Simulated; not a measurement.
All numbers below come from an electronic-structure code, DFT PBE, scalar-relativistic, plane waves, PAW. All cells share a 420 eV cutoff and Γ-centred k meshes spaced at most about 0.3 Å⁻¹ (about 0.25 or finer for metals, 2π included). No spin polarisation in the final relaxations.

Temperature and zero-point effects are left out. All come from trial cells, and lower structures may exist.

**Question.** Which of these relaxed structures of ZrAl3N4 is the lowest in energy?
A.

```xyz
8
Lattice="3.0313 0.0000 0.0000 0.0000 3.0313 0.0000 0.0000 0.0000 8.4884" Properties=species:S:1:pos:R:3 pbc="T T T"
Zr    1.5156    1.5156    0.0000
Al    0.0000    0.0000    6.2236
Al    0.0000    0.0000    2.2648
Al    1.5156    1.5156    4.2442
N     0.0000    0.0000    0.0000
N     1.5156    1.5156    2.2894
N     0.0000    0.0000    4.2442
N     1.5156    1.5156    6.1990
```

B.

```xyz
8
Lattice="-2.1599 2.1599 4.1778 2.1599 -2.1599 4.1778 2.1599 2.1599 -4.1778" Properties=species:S:1:pos:R:3 pbc="T T T"
Zr    0.0000    0.0000    0.0000
Al    0.0000    0.0000    4.1778
Al    2.1599    0.0000    2.0889
Al    0.0000    2.1599    2.0889
N     0.0000    0.0000    6.1168
N     0.0000    0.0000    2.2387
N     0.0000    2.1599    0.0000
N     2.1599    0.0000    0.0000
```

C.

```xyz
8
Lattice="4.2894 0.0000 0.0000 0.0000 4.2894 0.0000 0.0000 0.0000 4.2894" Properties=species:S:1:pos:R:3 pbc="T T T"
Zr    2.1447    2.1447    2.1447
Al    0.0000    2.1447    0.0000
Al    2.1447    0.0000    0.0000
Al    0.0000    0.0000    2.1447
N     0.0000    0.0000    0.0000
N     2.1447    0.0000    2.1447
N     0.0000    2.1447    2.1447
N     2.1447    2.1447    0.0000
```

D.

```xyz
8
Lattice="2.9442 0.0000 0.0000 -1.4721 2.5497 0.0000 0.0000 0.0000 10.4600" Properties=species:S:1:pos:R:3 pbc="T T T"
Zr    0.0000    1.6998    5.2300
Al    0.0000    1.6998    0.0000
Al    1.4721    0.8499    2.5416
Al    1.4721    0.8499    7.9184
N     0.0000    0.0000    9.1952
N     0.0000    0.0000    3.7521
N     0.0000    0.0000    1.2648
N     0.0000    0.0000    6.7079
```

**Answer.** A. It has Zr and Al ordered on rock salt sites, space group P4/mmm (No. 123); the next, B, with Zr and Al ordered on rock salt sites, space group I4/mmm (No. 139), lies 88 meV/atom higher. Counting N atoms around Al and Zr (those within 1.25 times the shortest such distance or 1.15 times the sum of covalent radii; a plus sign parts nearer from farther groups; a slash parts the counts of unlike sites), the lowest and the next both have Zr 6, Al 2+4/6.

A magnetic state wasn't ruled out in cells without spin, among them Pm-3m. Cells relaxed within their symmetry can be saddle points. Some structure types and database cells were kept out of the candidates from the start, so a known form may be missing.

Run times: 4 of the runs behind this (PBE cell relaxation; inputs of 8 atoms) took 16 to 52 s of wall time each, on one thread of Intel Xeon 6975P-C (Granite Rapids). Launch command: `dft run input.yaml --threads 1 --pin off --max-ram 2560MiB --backend cpu --events-out ev --progress --plain --runs-dir out`. The hosts were shared, so the times are rough. The program was a development build.
